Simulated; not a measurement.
Trial structures of Be2Re2Ge3P2: starts and ends

Computed with DFT PBE, scalar-relativistic, plane waves, PAW. All cells share a 420 eV cutoff and Γ-centred k meshes spaced about 0.3 Å⁻¹ or finer (0.25 for metals, 2π included). No spin polarisation in the final relaxations.

Each guess was relaxed in cell and atoms at zero pressure, within the symmetry of its start. These are static total energies at zero pressure. Coordination counts Be, Ge or Re atoms around P (for each partner element, those within 1.25 times its shortest distance or 1.15 times the sum of covalent radii, where it is the nearest in units of that sum or under 1.3; a plus sign parts groups by distance over the sum of covalent radii; a slash parts the counts of unlike sites).

```json
{"guess": "1", "made from": "Bi2Te2Pb2S3 type", "start group": "P-3m1", "V start (Å³/atom)": "16.4", "end group": "?", "V end (Å³/atom)": "?", "coordination at the end": "?", "gap on mesh (eV)": "?", "E over the lowest end (meV/atom)": "?"}
{"guess": "2", "made from": "Bi2Te2Pb2S3 type", "start group": "P-3m1", "V start (Å³/atom)": "16.4", "end group": "P-3m1", "V end (Å³/atom)": "14.6", "coordination at the end": "P 3+3", "gap on mesh (eV)": "0", "E over the lowest end (meV/atom)": "45"}
{"guess": "3", "made from": "random cell", "start group": "P4mm", "V start (Å³/atom)": "17.7", "end group": "P4mm", "V end (Å³/atom)": "16.0", "coordination at the end": "P 4/4+4", "gap on mesh (eV)": "0", "E over the lowest end (meV/atom)": "103"}
{"guess": "4", "made from": "Bi2Te2Pb2S3 type", "start group": "P-3m1", "V start (Å³/atom)": "16.4", "end group": "P-3m1", "V end (Å³/atom)": "14.2", "coordination at the end": "P 6", "gap on mesh (eV)": "0", "E over the lowest end (meV/atom)": "0"}
```

Guess 1 as it starts:

```cif
data_structure
_symmetry_space_group_name_H-M 'P 1'
_symmetry_Int_Tables_number 1
_cell_length_a 3.4963
_cell_length_b 3.4963
_cell_length_c 13.9124
_cell_angle_alpha 90.000
_cell_angle_beta 90.000
_cell_angle_gamma 120.000
_cell_volume 147.28
loop_
_atom_site_label
_atom_site_type_symbol
_atom_site_fract_x
_atom_site_fract_y
_atom_site_fract_z
_atom_site_occupancy
Be1 Be 0.00000 0.00000 0.19477 1
Be2 Be 0.00000 0.00000 0.80523 1
Re1 Re 0.33333 0.66667 0.60123 1
Re2 Re 0.66667 0.33333 0.39877 1
Ge1 Ge 0.33333 0.66667 0.29817 1
Ge2 Ge 0.66667 0.33333 0.70183 1
Ge3 Ge 0.00000 0.00000 0.50000 1
P1 P 0.33333 0.66667 0.91060 1
P2 P 0.66667 0.33333 0.08940 1
```

Problem. Fill in the missing row: what does this guess relax into, and where does it rank?

Solution. It ends in space group P-3m1 (No. 164), with a = 3.018 Å, c = 16.011 Å, 14.0 Å³/atom and no gap. It lies 148 meV/atom over the lowest end, above guess 3 and so the highest of the set. Counting Be, Ge or Re atoms around P, this end has P 3 and the lowest (guess 4) has P 6. This end holds P–P nets (shortest 2.34 Å); in the lowest (guess 4) the shortest P–P distance is 3.31 Å.

```cif
data_structure
_symmetry_space_group_name_H-M 'P-3m1'
_symmetry_Int_Tables_number 164
_cell_length_a 3.0184
_cell_length_b 3.0184
_cell_length_c 16.0107
_cell_angle_alpha 90.000
_cell_angle_beta 90.000
_cell_angle_gamma 120.000
_cell_volume 126.32
loop_
_atom_site_label
_atom_site_type_symbol
_atom_site_symmetry_multiplicity
_atom_site_Wyckoff_symbol
_atom_site_fract_x
_atom_site_fract_y
_atom_site_fract_z
_atom_site_occupancy
Be1 Be 2 c 0.00000 0.00000 0.13886 1
Re1 Re 2 d 0.33333 0.66667 0.62409 1
Ge1 Ge 2 d 0.33333 0.66667 0.25417 1
Ge2 Ge 1 b 0.00000 0.00000 0.50000 1
P1 P 2 d 0.33333 0.66667 0.95107 1
```

Energies over the elements count from the elements' standard structures at the same level, with no fitted energy shifts. The references include black phosphorus.

Problem. Is the lowest end bound against the elements?

Solution. No: its formation energy is +0.21 eV/atom. The separate elements lie lower, so it is unstable against them.

Spin–orbit coupling, which can matter for Re, is left out. The reference form of P is held partly by dispersion forces, which this level lacks. Cells relaxed within their symmetry can be saddle points. A lower structure may well exist outside this small set. Some candidate types were left out of the draw beforehand, so a known form may be missing.

Cost: 8 of the runs behind this (PBE cell relaxation; inputs of 9 atoms) took 53 s to 3.6 min of wall time each (median 88 s), on one thread of Arm Neoverse V2. Launch command: `dft run input.yaml --threads 1 --pin off --max-ram 2560MiB --backend cpu --events-out ev --progress --plain --runs-dir out`. The hosts were shared, so the times are rough. The program was a development build.
